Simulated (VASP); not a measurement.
# LuH3 (Fm-3m) in VASP: a series of runs

One crystal, LuH3, is run at these levels: PBEsol; tasks: single point.

Program: VASP 6.6.1. These are calculated values, not measurements. Logs are shortened: lines on timing, memory, paths and dates and some standing lists are left out, and cuts for length are marked.

## (1) The structure

It takes space group Fm-3m (No. 225, cubic). The conventional cell has a = 4.905 Å, b = 4.905 Å, c = 4.905 Å, α = 90.00°, β = 90.00°, γ = 90.00°. Around Lu (site symmetry m-3m) lie 8 H at 2.12 Å. H (site symmetry m-3m) has 8 H at 2.12 Å as nearest neighbours. Around H (site symmetry -43m) lie 4 Lu at 2.12 Å and 4 H at 2.12 Å.

Measurements of this composition are mostly on another form, of space group No. 165.

## (2) Single point, PBEsol (strain e1 = +0.01, atoms carried along)

The input, INCAR:

```
PREC = Accurate
ENCUT = 520
EDIFF = 1E-6
ISMEAR = 0
SIGMA = 0.05
LREAL = False
LASPH = True
NELM = 100
ALGO = Normal
ISIF = 2
LWAVE = False
LCHARG = False
GGA = PS
NBANDS = 22
```

The input, KPOINTS:

```
Automatic mesh
0
Gamma
  10 10 10
```

The input, POSCAR:

```
LuH3
1.0
    0.0000000000      2.4689880701      2.4689880701
    2.4936779508      0.0000000000      2.4689880701
    2.4936779508      2.4689880701      0.0000000000
Lu H
1 3
Direct
    0.0000000000      0.0000000000      0.0000000000
    0.5000000000      0.5000000000      0.5000000000
    0.2500000000      0.2500000000      0.2500000000
    0.7500000000      0.7500000000      0.7500000000
```

Potentials or basis: VASP PAW PBE potentials, release 64 (Lu, H).

Launch:

```sh
$ cat potpaw_PBE.64/Lu/POTCAR potpaw_PBE.64/H/POTCAR > POTCAR
$ mpirun -np 1 vasp_std > vasp.out
```

OUTCAR:

```text
PREC = Accurate
   ENCUT = 520
   EDIFF = 1E-6
   ISMEAR = 0
   LREAL = False
   LASPH = True
   NELM = 100
   ISIF = 2
   GGA = PS

 ion  position               nearest neighbor table
   1  0.000  0.000  0.000-   4 2.15   4 2.15   4 2.15   3 2.15   4 2.15   3 2.15   3 2.15   3 2.15

   2  0.500  0.500  0.500-
   3  0.250  0.250  0.250-   1 2.15   1 2.15   1 2.15   1 2.15
   4  0.750  0.750  0.750-   1 2.15   1 2.15   1 2.15   1 2.15

  LATTYP: Found a body centered tetragonal cell.
 ALAT       =     3.4916764141
 C/A-ratio  =     1.4283556980

  Lattice vectors:

 A1 = (   2.4936779508,   0.0000000000,   2.4689880701)
 A2 = (   2.4936779508,   0.0000000000,  -2.4689880701)
 A3 = (  -2.4936779508,   2.4689880701,   0.0000000000)

Analysis of symmetry for initial positions (statically):
=====================================================================
 Subroutine PRICEL returns:
 Original cell was already a primitive cell.

 Routine SETGRP: Setting up the symmetry group for a
 body centered tetragonal supercell.

 Subroutine GETGRP returns: Found 16 space group operations
 (whereof 16 operations were pure point group operations)
 out of a pool of 16 trial point group operations.

The static configuration has the point symmetry D_4h.

Analysis of symmetry for dynamics (positions and initial velocities):
=====================================================================
 Subroutine PRICEL returns:
 Original cell was already a primitive cell.

 Routine SETGRP: Setting up the symmetry group for a
 body centered tetragonal supercell.

 Subroutine GETGRP returns: Found 16 space group operations
 (whereof 16 operations were pure point group operations)
 out of a pool of 16 trial point group operations.

The dynamic configuration has the point symmetry D_4h.

 Subroutine INISYM returns: Found 16 space group operations
 (whereof 16 operations are pure point group operations),
 and found     1 'primitive' translations

----------------------------------------------------------------------------------------

                                     Primitive cell

  volume of cell :      30.4024

  direct lattice vectors                    reciprocal lattice vectors
     0.000000000  2.468988070  2.468988070    -0.200507046  0.202512117  0.202512117
     2.493677951  0.000000000  2.468988070     0.200507046 -0.202512117  0.202512117
     2.493677951  2.468988070  0.000000000     0.200507046  0.202512117 -0.202512117

  length of vectors
     3.491676414  3.509178225  3.509178225     0.349607480  0.349607480  0.349607480

  position of ions in fractional coordinates (direct lattice)
     0.000000000  0.000000000  0.000000000
     0.500000000  0.500000000  0.500000000
     0.250000000  0.250000000  0.250000000
     0.750000000  0.750000000  0.750000000

  ion indices of the primitive-cell ions
   primitive index   ion index
                 1           1
                 2           2
                 3           3
                 4           4

----------------------------------------------------------------------------------------

 KPOINTS: Automatic mesh

Automatic generation of k-mesh.
 Grid dimensions read from file:
 generate k-points for:   10   10   10

 Generating k-lattice:

  Cartesian coordinates                     Fractional coordinates (reciprocal lattice)
    -0.020050705  0.020251212  0.020251212     0.100000000  0.000000000  0.000000000
     0.020050705 -0.020251212  0.020251212     0.000000000  0.100000000 -0.000000000
     0.020050705  0.020251212 -0.020251212     0.000000000 -0.000000000  0.100000000

  Length of vectors
     0.034960748  0.034960748  0.034960748

  Shift w.r.t. Gamma in fractional coordinates (k-lattice)
     0.000000000  0.000000000  0.000000000

 Subroutine IBZKPT returns following result:
 ===========================================

 Found    102 irreducible k-points:

 Following reciprocal coordinates:
            Coordinates               Weight
  0.000000  0.000000  0.000000      1.000000
  0.100000 -0.000000 -0.000000      8.000000
  0.200000 -0.000000 -0.000000      8.000000
  0.300000 -0.000000 -0.000000      8.000000
  0.400000 -0.000000 -0.000000      8.000000
  0.500000 -0.000000 -0.000000      4.000000
[... 16 lines left out ...]
  0.300000  0.300000  0.000000      4.000000
  0.400000  0.300000 -0.000000     16.000000
 [... further k-points ...]
   k-points           NKPTS =    102   k-points in BZ     NKDIM =    102   number of bands    NBANDS=     22
   number of dos      NEDOS =    301   number of ions     NIONS =      4
   total plane-waves  NPLWV =  21952
   dimension x,y,z NGX =    28 NGY =   28 NGZ =   28
   dimension x,y,z NGXF=    56 NGYF=   56 NGZF=   56
   ions per type =               1   3
   NGX,Y,Z   is equivalent  to a cutoff of  13.33, 13.26, 13.26 a.u.
   NGXF,Y,Z  is equivalent  to a cutoff of  26.66, 26.53, 26.53 a.u.
 SYSTEM =  unknown system
   PREC   = accura    normal or accurate (medium, high low for compatibility)
   ISTART =      0    job   : 0-new  1-cont  2-samecut
   ICHARG =      2    charge: 1-file 2-atom 10-const
   ISPIN  =      1    spin polarized calculation?
   LNONCOLLINEAR =      F non collinear calculations
   LSORBIT =      F    spin-orbit coupling
   LASPH  =      T    aspherical Exc in radial PAW
   ENCUT  =  520.0 eV  38.22 Ry    6.18 a.u.   6.49  6.52  6.52*2*pi/ulx,y,z
   NELM   =    100;   NELMIN=  2; NELMDL= -5     # of ELM steps
   EDIFF  = 0.1E-05   stopping-criterion for ELM
   LREAL  =      F    real-space projection
   EDIFFG = 0.1E-04   stopping-criterion for IOM
   NSW    =      0    number of steps for IOM
   IBRION =     -1    ionic relax: 0-MD 1-quasi-New 2-CG
   NFREE  =      0    steps in history (QN), initial steepest desc. (CG)
   ISIF   =      2    stress and relaxation
   ISYM   =      2    0-nonsym 1-usesym 2-fastsym
   POTIM  = 0.5000    time-step for ionic-motion
   TEBEG  =    0.0;   TEEND  =   0.0 temperature during run
   PSTRESS=    0.0 pullay stress
   NELECT =      28.0000    total number of electrons
   NUPDOWN=      -1.0000    fix difference up-down
   EMIN   =  10.00;   EMAX   =-10.00  energy-range for DOS
   EFERMI =   0.00;   METHOD = LEGACY
   ISMEAR =     0;   SIGMA  =   0.05  broadening in eV -4-tet -1-fermi 0-gaus
   EFERMI_NEDOS =   21; number of points for ismear=-14 and -15
   IALGO  =     38    algorithm
   IMIX   =      4    mixing-type and parameters
     AMIX     =   0.40;   BMIX     =  1.00
     AMIX_MAG =   1.60;   BMIX_MAG =  1.00
  volume/ion in A,a.u.               =       7.60        51.29
  Fermi-wavevector in a.u.,A,eV,Ry     =   1.592788  3.009933 34.517635  2.536975
  Thomas-Fermi vector in A             =   2.691119
   LORBIT       =      0    0 simple, 1 ext, 2 COOP (PROOUT), +10 PAW based schemes
   GGA     = PS    functional components
   LHFCALC =     F    Hartree Fock is set to
   AEXX    =    0.0000 exact exchange contribution
   IVDW    =     0    specifies the selected vdW correction
   LEPSILON=     F    determine dielectric tensor
   LRPA    =     F    only Hartree local field effects (RPA)
 non-spin polarized calculation
 Gauss-broadening in eV      SIGMA  =   0.05
  energy-cutoff  :      520.00
  volume of cell :       30.40
 maximum number of plane-waves:       869
 NGX is ok and might be reduce to    28
   NGX = 13   NGY = 13   NGZ = 13

 number of electron      27.9999996 magnetization

 Free energy of the ion-electron system (eV)
  ---------------------------------------------------
  ext. energy  EPLUGINS =         0.00000000
  ---------------------------------------------------
  free energy    TOTEN  =       -17.05846871 eV

  energy without entropy =      -17.05790374  energy(sigma->0) =      -17.05818622

 E-fermi :   4.4043     XC(G=0): -11.9302

 val. band max:        4.4023797520   @ k =   0.2000  -0.0000  -0.0000
 cond. band min:       4.4280593940   @ k =   0.4000  -0.0000  -0.0000
 fundamental gap:      0.0256796420
 Fermi energy:         4.4042921073

 k-point     1 :       0.0000    0.0000    0.0000
  band No.  band energies     occupation
      1     -52.8462      2.00000
      2     -23.3501      2.00000
      3     -23.3456      2.00000
      4     -23.3456      2.00000
      5      -7.4535      2.00000
      6      -1.9657      2.00000
[... 14 lines left out ...]
     21      14.2793      0.00000
     22      14.2793      0.00000

 k-point     2 :       0.1000   -0.0000   -0.0000
  band No.  band energies     occupation
      1     -52.8435      2.00000
      2     -23.4027      2.00000
      3     -23.3552      2.00000
      4     -23.3515      2.00000
      5      -7.1997      2.00000
      6      -1.9706      2.00000
[... 14 lines left out ...]
     21      14.9242      0.00000
     22      14.9451      0.00000

 k-point     3 :       0.2000   -0.0000   -0.0000
  band No.  band energies     occupation
      1     -52.8365      2.00000
      2     -23.5448      2.00000
      3     -23.3725      2.00000
      4     -23.3671      2.00000
      5      -6.4908      2.00000
      6      -1.9862      2.00000
[... 14 lines left out ...]
     21      16.3894      0.00000
     22      16.5270      0.00000
[... 476 lines left out ...]
 k-point    23 :       0.3000    0.3000    0.0000
  band No.  band energies     occupation
      1     -52.8216      2.00000
      2     -23.7031      2.00000
      3     -23.4676      2.00000
      4     -23.4650      2.00000
      5      -4.8293      2.00000
      6      -2.0759      2.00000
[... 14 lines left out ...]
     21      13.6117      0.00000
     22      13.7307      0.00000

 k-point    24 :       0.4000    0.3000   -0.0000
  band No.  band energies     occupation
      1     -52.8160      2.00000
      2     -23.7721      2.00000
      3     -23.5045      2.00000
      4     -23.4863      2.00000
      5      -4.0120      2.00000
      6      -2.1367      2.00000
[... 14 lines left out ...]
     21      12.7810      0.00000
     22      13.9586      0.00000

 [... further k-points ...]

------------------------ aborting loop because EDIFF is reached ----------------------------------------

  FORCE on cell =-STRESS in cart. coord.  units (eV):
  Direction    XX          YY          ZZ          XY          YZ          ZX
  --------------------------------------------------------------------------------------
  -------------------------------------------------------------------------------------
  Total       -0.1476921     -0.1852901     -0.1852901      0.0000000      0.0000000     -0.0000000
  in kB       -7.7832249     -9.7646003     -9.7646003      0.0000000      0.0000000     -0.0000000
  external PRESSURE =      -9.1041419 kB  Pullay stress =       0.0000000 kB

 VOLUME and BASIS-vectors are now :
 -----------------------------------------------------------------------------
  energy-cutoff  :      520.00
  volume of cell :       30.40
      direct lattice vectors                 reciprocal lattice vectors
     0.000000000  2.468988070  2.468988070    -0.200507046  0.202512117  0.202512117
     2.493677951  0.000000000  2.468988070     0.200507046 -0.202512117  0.202512117
     2.493677951  2.468988070  0.000000000     0.200507046  0.202512117 -0.202512117

 POSITION                                       TOTAL-FORCE (eV/Angst)
 -----------------------------------------------------------------------------------
      0.00000      0.00000      0.00000         0.000000      0.000000     -0.000000
      2.49368      2.46899      2.46899         0.000000      0.000000     -0.000000
      1.24684      1.23449      1.23449        -0.000000     -0.000000     -0.000000
      3.74052      3.70348      3.70348         0.000000      0.000000      0.000000
 -----------------------------------------------------------------------------------
    total drift:                               -0.000000     -0.000000     -0.000000

  FREE ENERGIE OF THE ION-ELECTRON SYSTEM (eV)
  ---------------------------------------------------
  free  energy   TOTEN  =       -17.0584687097 eV

  energy  without entropy=      -17.0579037388  energy(sigma->0) =      -17.05818622
```

Wall time 31 s (1 thread of Intel Xeon 6975P-C (Granite Rapids), shared host); peak memory 0.22 GiB.

What came out:

- Free energy: -17.0585 eV
- Pressure: -0.9 GPa
- Band gap on the k mesh: none (metal or under the smearing width)

Caveat: the PAW data sets were made with another functional, which shifts forces and pressure a little. Spin-orbit coupling is left out, which matters for the levels of Lu.

## (3) Single point, PBEsol

The input, INCAR:

```
PREC = Accurate
ENCUT = 520
EDIFF = 1E-6
ISMEAR = 0
SIGMA = 0.05
LREAL = F
LASPH = T
NELM = 80
ALGO = Normal
ISIF = 2
LWAVE = F
LCHARG = T
GGA = PS
LELF = T
LVHAR = T
NBANDS = 22
```

KPOINTS is that of step 2.

The input, POSCAR:

```
LuH3
1.0
    0.0000000000      2.4524171811      2.4524171811
    2.4524171811      0.0000000000      2.4524171811
    2.4524171811      2.4524171811      0.0000000000
Lu H
1 3
Direct
    0.0000000000      0.0000000000      0.0000000000
    0.5000000000      0.5000000000      0.5000000000
    0.2500000000      0.2500000000      0.2500000000
    0.7500000000      0.7500000000      0.7500000000
```

Potentials or basis: VASP PAW PBE potentials, release 64 (Lu, H).

Launch:

```sh
$ cat potpaw_PBE.64/Lu/POTCAR potpaw_PBE.64/H/POTCAR > POTCAR
$ mpirun -np 1 vasp_std > vasp.out
```

OUTCAR:

```text
PREC = Accurate
   ENCUT = 520
   EDIFF = 1E-6
   ISMEAR = 0
   LREAL = F
   LASPH = T
   NELM = 80
   ISIF = 2
   GGA = PS

 ion  position               nearest neighbor table
   1  0.000  0.000  0.000-   4 2.12   4 2.12   4 2.12   3 2.12   4 2.12   3 2.12   3 2.12   3 2.12

   2  0.500  0.500  0.500-
   3  0.250  0.250  0.250-   1 2.12   1 2.12   1 2.12   1 2.12
   4  0.750  0.750  0.750-   1 2.12   1 2.12   1 2.12   1 2.12

  LATTYP: Found a face centered cubic cell.
 ALAT       =     4.9048343622

  Lattice vectors:

 A1 = (   0.0000000000,   2.4524171811,   2.4524171811)
 A2 = (   2.4524171811,   0.0000000000,   2.4524171811)
 A3 = (   2.4524171811,   2.4524171811,   0.0000000000)

Analysis of symmetry for initial positions (statically):
=====================================================================
 Subroutine PRICEL returns:
 Original cell was already a primitive cell.

 Routine SETGRP: Setting up the symmetry group for a
 face centered cubic supercell.

[... 169 lines left out ...]

  energy without entropy =      -17.05170417  energy(sigma->0) =      -17.05190716

 E-fermi :   4.5568     XC(G=0): -12.0864

 val. band max:        4.5172967972   @ k =   0.4000   0.0000   0.0000
 cond. band min:       4.6042818199   @ k =   0.2000   0.0000   0.0000
 fundamental gap:      0.0869850227
 Fermi energy:         4.5567903635

 k-point     1 :       0.0000    0.0000    0.0000
  band No.  band energies     occupation
      1     -52.6111      2.00000
      2     -23.1015      2.00000
      3     -23.1015      2.00000
      4     -23.1015      2.00000
      5      -7.4846      2.00000
      6      -1.7838      2.00000
[... 589 lines left out ...]
     21      13.1650      0.00000
     22      14.4531      0.00000

 [... further k-points ...]

------------------------ aborting loop because EDIFF is reached ----------------------------------------

  FORCE on cell =-STRESS in cart. coord.  units (eV):
  Direction    XX          YY          ZZ          XY          YZ          ZX
  --------------------------------------------------------------------------------------
  -------------------------------------------------------------------------------------
  Total        0.4504124      0.4504124      0.4504124      0.0000000      0.0000000     -0.0000000
  in kB       24.4628945     24.4628945     24.4628945      0.0000000      0.0000000     -0.0000000
  external PRESSURE =      24.4628945 kB  Pullay stress =       0.0000000 kB

 VOLUME and BASIS-vectors are now :
 -----------------------------------------------------------------------------
  energy-cutoff  :      520.00
  volume of cell :       29.50
      direct lattice vectors                 reciprocal lattice vectors
     0.000000000  2.452417181  2.452417181    -0.203880483  0.203880483  0.203880483
     2.452417181  0.000000000  2.452417181     0.203880483 -0.203880483  0.203880483
     2.452417181  2.452417181  0.000000000     0.203880483  0.203880483 -0.203880483

 POSITION                                       TOTAL-FORCE (eV/Angst)
 -----------------------------------------------------------------------------------
      0.00000      0.00000      0.00000        -0.000000     -0.000000      0.000000
      2.45242      2.45242      2.45242        -0.000000     -0.000000      0.000000
      1.22621      1.22621      1.22621         0.000000      0.000000     -0.000000
      3.67863      3.67863      3.67863        -0.000000     -0.000000     -0.000000
 -----------------------------------------------------------------------------------
    total drift:                               -0.000000     -0.000000      0.000000

  FREE ENERGIE OF THE ION-ELECTRON SYSTEM (eV)
  ---------------------------------------------------
  free  energy   TOTEN  =       -17.0521101558 eV

  energy  without entropy=      -17.0517041712  energy(sigma->0) =      -17.05190716
```

stdout:

```text
POSCAR found type information on POSCAR LuH
 POSCAR found :  2 types and       4 ions
 scaLAPACK will be used
 -----------------------------------------------------------------------------
|                                                                             |
|                                                                             |
|     You enforced a specific xc type in the INCAR file but a different       |
|     I HOPE YOU KNOW WHAT YOU ARE DOING!                                     |
|                                                                             |
 -----------------------------------------------------------------------------

 LDA part: xc-table for (Slater+PW92), standard interpolation
 POSCAR, INCAR and KPOINTS ok, starting setup
 FFT: planning ... GRIDC
 FFT: planning ... GRID_SOFT
 FFT: planning ... GRID
 WAVECAR not read
 entering main loop
```

Run time: 16 s. Hardware: 1 thread of Intel Xeon 6975P-C (Granite Rapids), shared host; peak memory 0.18 GiB.

What came out:

| Property | Result |
| --- | --- |
| Free energy | -17.0521 eV |
| Pressure | 2.4 GPa |
| Band gap on the k mesh | none (metal or under the smearing width) |

Levels at points of the mesh, in eV from the Fermi level:
| k point | band 11 | band 12 | band 13 | band 14 | band 15 | band 16 | band 17 | band 18 |
| --- | --- | --- | --- | --- | --- | --- | --- | --- |
| (0.00, 0.00, 0.00) | -5.87 | -5.87 | -1.49 | 0.07 | 0.07 | 0.07 | 1.35 | 3.07 |
| (0.50, 0.00, 0.00) | -5.90 | -5.87 | -5.81 | -1.07 | -0.16 | -0.16 | 4.78 | 4.78 |
| (0.50, 0.50, 0.00) | -5.91 | -5.91 | -5.91 | -5.12 | 4.98 | 4.98 | 5.00 | 5.25 |

Caveat: the PAW data sets were made with another functional, which shifts forces and pressure a little. Spin-orbit coupling is left out, which matters for the levels of Lu.
